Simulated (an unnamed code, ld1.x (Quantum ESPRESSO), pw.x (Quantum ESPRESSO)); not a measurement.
## Equation-of-state test of one PAW potential (Br (Z = 35))

```json
{
  "Element": "Br",
  "Generator": "ld1.x (Quantum ESPRESSO) 7.5",
  "Type": "PAW",
  "Functional": "PBE",
  "Relativity": "scalar-relativistic",
  "Frozen core": "[Ar] 3d10",
  "Valence charge": "7",
  "Reference configuration": "4s2 4p5",
  "Partial waves": "4s (bound): rcut 1.25, rcutus 1.60 bohr; 4s channel at 2.75 Ry: rcut 1.25, rcutus 1.60 bohr; 4p (bound): rcut 1.20, rcutus 1.60 bohr; 4p channel at 0.1 Ry: rcut 1.20, rcutus 1.60 bohr; 4d channel at 0.25 Ry: rcut 1.35, rcutus 1.75 bohr; 4d channel at 2 Ry: rcut 1.35, rcutus 1.75 bohr",
  "Local potential": "all-electron potential smoothed inside 1.40 bohr (lloc = -1)",
  "Core correction": "none",
  "Augmentation charge": "PSQ, inside the norm-conserving radii"
}
```

Crystal test: diamond Br in pw.x 7.5, no spin, 8³ k-points, Fermi–Dirac smearing 0.01 Ry, cutoffs 45/360 Ry. The reference is all-electron LAPW (unnamed code) with the same functional, mesh and smearing; V0 and B0 come from Birch–Murnaghan fits to the pressures at five volumes. Errors are pseudo minus all-electron; Δ is the rms difference of the E(V) curves that follow from these fits, minima aligned, over ±6 % about the mean V0. Mesh and smearing are coarse, so the numbers serve the comparison and aren't converged zero-temperature values; the lattice is a test structure that the element need not adopt.

```csv
V (Å³/atom),P all-electron (GPa),P pseudo (GPa)
41.738,0.80,0.70
42.837,0.37,0.18
43.935,0.00,-0.23
45.033,-0.31,-0.52
46.132,-0.58,-0.74
```

All-electron: a0 = 7.058 Å (V0 = 43.94 Å³/atom), B0 = 13.6 GPa.

Pseudopotential: mean pressure error (GPa): -0.18; a0 (Å): 7.022; a0 error (%): -0.51; B0 error (%): +19.7; Δ (meV/atom): 1.9. This is a poor potential for the solid.

**Question.** At the middle volume, how do free energy and pressure move when the wave cutoff is lowered (ecutrho held at 360 Ry)?

**Answer.**

| cutoff (Ry) | shift of F (meV/atom) | shift of P (GPa) |
| --- | --- | --- |
| 20 | +28.3 | -0.02 |
| 27 | +16.7 | -0.12 |
| 36 | +2.5 | -0.05 |

Input at the middle volume:

```
&control
  calculation='scf', prefix='x', pseudo_dir='./', outdir='./tmp', tstress=.true., disk_io='none'
/
&system
  ibrav=0, nat=2, ntyp=1, ecutwfc=45, ecutrho=360, nbnd=15,
  occupations='smearing', smearing='fd', degauss=0.01
/
&electrons
  conv_thr=1e-09, mixing_beta=0.4, electron_maxstep=70
/
ATOMIC_SPECIES
Br 1.0 Br.UPF
CELL_PARAMETERS angstrom
  0.00000000 3.52860905 3.52860905
  3.52860905 0.00000000 3.52860905
  3.52860905 3.52860905 0.00000000
ATOMIC_POSITIONS crystal
Br 0.0000 0.0000 0.0000
Br 0.2500 0.2500 0.2500
K_POINTS automatic
8 8 8 0 0 0
```

```bash
pw.x < Br.scf.in > Br.scf.out
```

Lines of the output:

```
Message from routine setup:
     using ibrav=0 with symmetry is DISCOURAGED, use correct ibrav instead
     lattice parameter (alat)  =       9.4301  a.u.
     unit-cell volume          =     592.9762 (a.u.)^3
     number of electrons       =        14.00
     number of Kohn-Sham states=           15
     kinetic-energy cutoff     =      45.0000  Ry
     charge density cutoff     =     360.0000  Ry
     scf convergence threshold =      1.0E-09
     Exchange-correlation= SLA  PW   PBX  PBC
     number of k points=    29  Fermi-Dirac smearing, width (Ry)=  0.0100
     iteration #  1     ecut=    45.00 Ry     beta= 0.40
     total energy              =    -408.65419080 Ry
     estimated scf accuracy    <       0.00037636 Ry
     iteration #  2     ecut=    45.00 Ry     beta= 0.40
     total energy              =    -408.65423744 Ry
     estimated scf accuracy    <       0.00012336 Ry
     iteration #  3     ecut=    45.00 Ry     beta= 0.40
     total energy              =    -408.65424517 Ry
     estimated scf accuracy    <       0.00000208 Ry
     iteration #  4     ecut=    45.00 Ry     beta= 0.40
     total energy              =    -408.65424596 Ry
     estimated scf accuracy    <       0.00000007 Ry
     iteration #  5     ecut=    45.00 Ry     beta= 0.40
     total energy              =    -408.65424598 Ry
     estimated scf accuracy    <          2.6E-09 Ry
     iteration #  6     ecut=    45.00 Ry     beta= 0.40
     the Fermi energy is    -0.0415 ev
!    total energy              =    -408.65424600 Ry
     estimated scf accuracy    <          3.0E-11 Ry
     smearing contrib. (-TS)   =      -0.01935478 Ry
     The total energy is F=E-TS. E is the sum of the following terms:
     one-electron contribution =     -12.17016993 Ry
     hartree contribution      =      11.58643030 Ry
     xc contribution           =     -10.36396016 Ry
     ewald contribution        =     -39.58442703 Ry
     one-center paw contrib.   =    -358.10276440 Ry
     convergence has been achieved in   6 iterations
          total   stress  (Ry/bohr**3)                   (kbar)     P=       -2.30
     Message from routine punch:
     Nothing written, as per user request (disk_io='none')
```

The run at the middle volume (29 k-points, 6 iterations) took about 32 s on one core of a shared host (Neoverse-V1, 32 threads, 247 GiB, load 14).
